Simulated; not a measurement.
Computed with DFT PBE, scalar-relativistic, plane waves, PAW. All cells share a 420 eV cutoff and Γ-centred k meshes spaced at most about 0.3 Å⁻¹ (about 0.25 or finer for metals, 2π included). No spin polarisation.

Temperature and zero-point effects are left out.

Question: Order these relaxed structures of GaAg2SbS by energy, lowest first, with the energy over the lowest of them.
A.

Space group P4mm (No. 99). a = 4.099 Å, b = 4.099 Å, c = 6.938 Å, α = 90.00°, β = 90.00°, γ = 90.00°
```csv
atom,site,symmetry,x,y,z
Ga,1b,4mm,0.5000,0.5000,0.6376
Ag,2c,2mm.,0.0000,0.5000,0.0774
Sb,1a,4mm,0.0000,0.0000,0.7624
S,1b,4mm,0.5000,0.5000,0.3008
```

B.

Space group P4/mmm (No. 123). a = 3.729 Å, b = 3.729 Å, c = 7.995 Å, α = 90.00°, β = 90.00°, γ = 90.00°
```tsv
atom	site	symmetry	x	y	z
Ga	1c	4/mmm	0.5000	0.5000	0.0000
Ag	2g	4mm	0.0000	0.0000	0.6798
Sb	1d	4/mmm	0.5000	0.5000	0.5000
S	1a	4/mmm	0.0000	0.0000	0.0000
```

C.

Space group Cm (No. 8). a = 8.308 Å, b = 3.654 Å, c = 7.326 Å, α = 90.00°, β = 91.43°, γ = 90.00°
```tsv
atom	site	symmetry	x	y	z
Ga	2a	m	0.0274	0.0000	0.9711
Ag	2a	m	0.1054	0.5000	0.5610
Ag	2a	m	0.3017	0.0000	0.3594
Sb	2a	m	0.3053	0.0000	0.7641
S	2a	m	0.0684	0.5000	0.1950
```

Answer: C (0 meV/atom), A (29 meV/atom), B (75 meV/atom). Counting S or Sb atoms around Ag and Ga (for each partner element, those within 1.25 times its shortest distance or 1.15 times the sum of covalent radii, where it is the nearest in units of that sum or under 1.3): C has Ga 5, Ag 4; A has Ga 5, Ag 4; B has Ga 4, Ag 5. All come from invented guesses.

The k mesh leaves some 4 meV/atom of noise in the energy of each metallic cell. Spin–orbit coupling, which can matter for Sb, is left out. Cells relaxed within their symmetry can be saddle points. Some candidate types were left out of the draw beforehand, so a known form may be missing.
